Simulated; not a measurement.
# CsCl-type TbTe

The computed numbers are results of PBE+U (U_eff = 6 eV on Tb 4f), scalar-relativistic (collinear spin) in a plane-wave PAW code at 420 eV, Γ-centred 8×8×8 mesh, 0.05 eV Gaussian smearing; PAW files: the program's generated set soft_2.

```
CELL_PARAMETERS angstrom
3.80049 0.00000 0.00000
0.00000 3.80049 0.00000
0.00000 0.00000 3.80049
ATOMIC_POSITIONS crystal
Tb 0.00000 0.00000 0.00000
Te 0.50000 0.50000 0.50000
```

The start was a prototype's sites filled with these elements. The Crystallography Open Database lists the compound in space group Fm-3m (rock salt), so this is a trial structure.

Magnetic state: ferromagnetic, site spin moments Tb 6.44; Te -0.05 μB.

The cell is relaxed to zero pressure at this level.

Path: Γ–X–M–Γ–R–X | R–M, with Γ = (0.000, 0.000, 0.000), X = (0.000, 0.500, 0.000), M = (0.500, 0.500, 0.000), R = (0.500, 0.500, 0.500) in reciprocal vectors of the calculation's cell.

Q: Is it a metal or an insulator, and if it has a gap, where are the band edges on this path?

A: A metal: bands cross the Fermi level.

Bands as a text map, energy in eV from the Fermi level (dashes), each leg drawn with the same width, + spin up, o spin down, # both:
```
  2.86 | ++++#++++oo      oo+  +   o o   o +  o      
  2.57 |++    +    +o   #oo #+#+     oo   +    o  +  
  2.29 | o+ o    ++o ooo # +   ++ooo+ oooo  ++o o  oo
  2.00 |oooo      ++# o o +ooooooo   + oo+   ++  oo o
  1.71 |ooooo#ooooo##oo######o#oooo#o##oooooooo#ooooo
  1.43 |o#ooooooooooo###o#ooooooooo#o#o###oooooo##o##
  1.14 |+  ooooooo  +++++ +  +  o##   # o oo  +o  +++
  0.86 |    +            o o   o       o o           
  0.57 |  o   ooooo       o      ++   + + oo    o    
  0.29 |     o     o    o  #  o +      +       +     
  0.00 |-o-+o-------o-------o-o+-----------------o---
 -0.29 | ooo          +o    o           +           +
 -0.57 |o +          #o+ ++ +o+          +      + o#o
 -0.86 | +    ++++++# oo+                 ++        o
 -1.14 |    ++          #  +                     +   
 -1.43 |###+       #+  + # o##                    #  
 -1.71 |++ #o    o#  +    #+ +                    +  
 -2.00 | o  +#oo#+    +     o o          #oo       ++
 -2.29 | +    +++           + +         # #+     o   
 -2.57 |         o         o   o          +      +   
 -2.86 |  o      +         +   +         o           
 -3.14 |  +       #       oo   #o      # +      o    
 -3.43 |           o      ++    #o      o       +    
 -3.71 |   o       +     #      +#o     +            
 -4.00 |            #o oo o      #+   #o       o     
 -4.29 |   +         ###+ +       o    +       + oo##
 -4.57 |    o       o+ +oo        ## ooo      o o++  
 -4.86 |            +   ++         #o#+ o   oo##+    
        Γ      X      M      Γ      R      XR       M
```

No spin–orbit coupling, a notable omission for heavy elements. The run wasn't fully tested for a lower electronic state. The order of the orbitals lowers the symmetry, along an axis that is one of several equivalent ones. Site moments are of spin, integrated over atomic spheres. The moments were started parallel, and the real magnetic order may be another.

Run time: the run behind this (2 atoms in its input, 2 SCF iterations) took 27 s (wall time) on 2 threads of Arm Neoverse V2, with a peak memory of 0.76 GiB. The command was `dft run input.yaml --threads 2 --pin off --max-ram 2662MiB --backend cpu --events-out ev --progress --plain --runs-dir out`. The host was shared with other jobs. The program was a development build.
